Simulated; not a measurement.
TaP2 (CdI2-type structure)

The computed numbers are results of PBE, scalar-relativistic (no spin polarisation) in a plane-wave PAW code at 420 eV, Γ-centred 12×12×8 mesh, 0.05 eV Gaussian smearing. The datasets are the program's generated set soft_2.

```
Ta P
1.0
     3.18133    0.00000    0.00000
    -1.59066    2.75511    0.00000
     0.00000    0.00000    5.43169
Ta P
1 2
Direct
  0.00000 0.00000 0.00000
  0.33333 0.66667 0.32245
  0.66667 0.33333 0.67755
```

The start was a prototype's sites filled with these elements, not a measured cell.

The geometry was relaxed with PBE and stays fixed; the gap of the first row includes a band path, the others are on their meshes. A negative pressure means that the level wants a smaller cell.

| level | k-mesh | gap (eV) | P (GPa) | rough cost (core-min) |
| --- | --- | --- | --- | --- |
| PBE | 12×12×8 | metal | 0.0 | – |
| PBEsol | 12×12×8 | metal | -5.2 | 0.11 |
| PBE with spin–orbit coupling | 12×12×8 | metal | -0.1 | 0.9 |
| LDA | 12×12×8 | metal | -7.9 | 0.11 |

Problem. What do the gap and the pressure become under r²SCAN (12×12×8, 500 eV)?

Solution. Gap zero (metallic), pressure -1.2 GPa; cost of the order of 18 core-seconds.

**Why the levels differ.**

The pressures rise from LDA over PBEsol to PBE. The gradient terms favour an uneven density and so weaken the binding; PBEsol's are smaller than PBE's, and LDA has none.

The cell is a metal with an odd number of electrons, and spin polarisation wasn't tried.

Pressures are a third of the stress tensor's trace; costs are rough, on shared cores (Arm Neoverse V1).
